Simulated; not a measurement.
**4 guesses for MgBeTe3 and where they end**

The calculation used DFT PBE, scalar-relativistic, plane waves, PAW. Settings: cutoff 420 eV, Γ-centred meshes spaced at most about 0.3 Å⁻¹, and about 0.25 Å⁻¹ or finer for metals (2π included), Gaussian smearing. No spin polarisation in the final relaxations.

Each guess was relaxed in cell and atoms at zero pressure, within the symmetry of its start. Temperature and zero-point effects are left out. Coordination counts Te atoms around Be and Mg (those within 1.25 times the shortest such distance or 1.15 times the sum of covalent radii; a plus sign parts nearer from farther groups; the shortest distance is added where it is long for a bond).

| guess | made from | start group | V start (Å³/atom) | end group | V end (Å³/atom) | coordination at the end | gap on mesh (eV) | E over the lowest end (meV/atom) |
| --- | --- | --- | --- | --- | --- | --- | --- | --- |
| 1 | K3IO type | Pm-3m | 23.1 | Pm-3m (cubic perovskite) | 25.9 | Mg 12 from 3.6 Å, Be 6 | 0 | 407 |
| 2 | random cell | P6/mmm | 24.4 | ? | ? | ? | ? | ? |
| 3 | TlAgBr3 type | Cm | 26.0 | Cm | 34.4 | Mg 4+2, Be 3 | 0.35 | 0 |
| 4 | random cell | P4/mmm | 25.0 | P4/mmm | 23.9 | Mg 8, Be 6 | 0 | 99 |

Guess 2 as it starts:

```
Mg Be Te
1.0
     5.22404    0.00000    0.00000
    -2.61202    4.52415    0.00000
     0.00000    0.00000    5.17185
Mg Be Te
1 1 3
Direct
  0.00000 0.00000 0.50000
  0.00000 0.00000 0.00000
  0.50000 0.00000 0.00000
  0.00000 0.50000 0.00000
  0.50000 0.50000 0.00000
```

Task: Predict the end of this guess and its energy over the lowest end.

Result: It ends in space group P6/mmm (No. 191), with a = 6.172 Å, c = 4.941 Å, 32.6 Å³/atom and no gap. It lies 0.73 eV/atom over the lowest end, above guess 1 and so the highest of the set. Counting Te atoms around Be and Mg, this end has Mg 12 from 4.0 Å, Be 6 from 3.1 Å and the lowest (guess 3) has Mg 4+2, Be 3.

```
Mg Be Te
1.0
     6.17173    0.00000    0.00000
    -3.08586    5.34487    0.00000
     0.00000    0.00000    4.94103
Mg Be Te
1 1 3
Direct
  0.00000 0.00000 0.50000
  0.00000 0.00000 0.00000
  0.50000 0.00000 0.00000
  0.00000 0.50000 0.00000
  0.50000 0.50000 0.00000
```

The zero of energy is the elements' standard structures at the same level; no fitted shifts are applied.

Task: Is the lowest end bound against the elements?

Result: Yes: its formation energy is −0.192 eV/atom. A negative formation energy is needed for stability but isn't enough: competing phases decide.

Spin–orbit coupling, which can matter for Te, is left out. Kohn–Sham gaps at this level usually fall short of measured ones. The missing spin–orbit coupling can work the other way here. The reference form of Te is held partly by dispersion forces, which this level lacks. Cells relaxed within their symmetry can be saddle points. A lower structure may well exist outside this small set. Some structure types and database cells were kept out of the candidates from the start, so a known form may be missing.

Time and hardware: 4 of the runs behind this (PBE cell relaxation; inputs of 5 atoms) needed 43 s to 3.3 min of wall time each, on one thread of Intel Xeon Platinum 8259CL (Skylake/Cascade Lake). Launch command: `dft run input.yaml --threads 1 --pin off --max-ram 2560MiB --backend cpu --events-out ev --progress --plain --runs-dir out`. The hosts were shared with other jobs. The program was a development build.
